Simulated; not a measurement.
All numbers below come from an electronic-structure code, DFT PBE, scalar-relativistic, plane waves, PAW. Several structures of Sn₃Se₂ from a search were relaxed, and the powder pattern of one of them was computed from 10° to 70° in 2θ (λ = 1.5406 Å).

Cu Kα1 powder pattern (kinematic, no thermal factors).
2θ (°) (relative intensity): 21.56 (5), 24.14 (4), 26.56 (16), 30.67 (15), 30.74 (20), 32.65 (100), 34.40 (50), 37.86 (3), 41.01 (4), 44.13 (16), 45.35 (1), 46.74 (8), 49.44 (8), 49.48 (3), 50.79 (27), 52.07 (6), 54.57 (3), 54.70 (6), 57.12 (22), 61.65 (4), 63.87 (2), 65.02 (14), 66.08 (6), 66.23 (5), 68.25 (8), 68.29 (1), 68.40 (6)

Task: Which structure gives it?
A. Space group Cm (No. 8), monoclinic, a = 31.514 Å, b = 4.262 Å, c = 4.273 Å, β = 96.8°. Around Sn on its first site lie 5 Se at 2.84–3.05 Å and 1 Se at 3.30 Å; Sn on its second site has 5 Se at 2.90–3.03 Å and 1 Sn at 3.34 Å; Se on its first site is surrounded by 5 Sn at 2.90–3.06 Å and 1 Sn at 3.30 Å; 7 more sites not described.
B. Space group P4/mbm (No. 127), tetragonal, a = 8.238 Å, c = 4.101 Å. Sn on a site of symmetry m2m has 2 Se at 2.85 Å and 4 Se at 3.40 Å; around Sn on a site of symmetry 4/m lie 4 Se at 3.09 Å; Se is surrounded by 2 Sn at 2.85 Å, 2 Sn at 3.09 Å and 4 Sn at 3.40 Å.
C. Space group P4/nmm (No. 129), tetragonal, a = 4.282 Å, c = 15.564 Å. Around Sn on a site of symmetry 4mm lie 1 Se at 2.81 Å, 4 Se at 3.03 Å and 1 Se at 3.38 Å; Sn on a second site of symmetry 4mm is surrounded by 1 Se at 2.83 Å and 4 Se at 3.03 Å; Se on its first site has 1 Sn at 2.83 Å, 4 Sn at 3.03 Å and 1 Sn at 3.38 Å; 2 more sites not described.

Result: B. Its strongest line, at 2θ = 32.65°, has d = λ/(2 sin θ) = 2.741 Å and is the (2 1 1) reflection of the conventional P4/mbm cell with a = 8.238 Å, c = 4.101 Å. The others have their strongest lines at 28.7° (P4/nmm); 29.6° (Cm). In energy it lies 160 meV/atom above the lowest of those shown.

These are computed cells and needn't be stable.

Cost: 3 of the runs behind this (PBE cell relaxation; inputs of 10 atoms) needed 6.1 to 12 min of wall time each, on 1 to 4 threads of Arm Neoverse V1. Launch command of the longest: `dft run input.yaml --threads 1 --pin off --max-ram 2560MiB --backend cpu --events-out ev --progress --plain --runs-dir out`. The hosts were shared, so the times are rough. The program was a development build.
